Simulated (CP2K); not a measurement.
NbW:

```
Nb W
1.0
     2.80065    0.00000    0.00000
    -1.40033    2.42543    0.00000
     0.00000    0.00000    3.99328
Nb W
1 1
Direct
  0.33333 0.66667 0.00000
  0.66667 0.33333 0.50000
```

The cell was built by a generator and needn't be a form met in nature.

Base run:

* Program: CP2K 2026.2
* Functional: PBE
* Potentials or basis: POTENTIAL_UZH Nb GTH-PBE-q13, W GTH-PBE-q14; TZV2P-MOLOPT-PBE-GTH basis
* Density cutoff: 6123 eV
* k mesh: 11 × 11 × 7
* Occupations: fermi-dirac, width 0.05 eV
* Spin: no spin polarisation

Its results: band gap on the k mesh none (metal or under the smearing width); pressure 86.8 GPa.

**Question.** The run is repeated on the same cell with these changes: potentials or basis from POTENTIAL_UZH Nb GTH-PBE-q13, W GTH-PBE-q14; TZV2P-MOLOPT-PBE-GTH basis to POTENTIAL_UZH Nb GTH-PBE-q13, W GTH-PBE-q14; ccGRB-D basis; basis sets from Nb TZV2P-MOLOPT-PBE-GTH-q13, W TZV2P-MOLOPT-PBE-GTH-q14 to Nb ccGRB-D-q13, W ccGRB-D-q14. What comes out?

**Answer.** Band gap on the k mesh none (metal or under the smearing width); pressure 88.5 GPa.

Caveats: the pressure on the cell as given is tens of GPa; the basis of atomic orbitals isn't converged, which shifts pressures, moduli and gaps.

Time and hardware: of two timed runs behind this (PBE single point; inputs of 2 atoms), the shorter needed 56 s of wall time and the longer 3.4 min, on one thread of Arm Neoverse V2. Launch command: `OMP_NUM_THREADS=1 cp2k.psmp -i nbw_scf.inp -o nbw_scf.out`. The hosts were shared, so the times are rough.
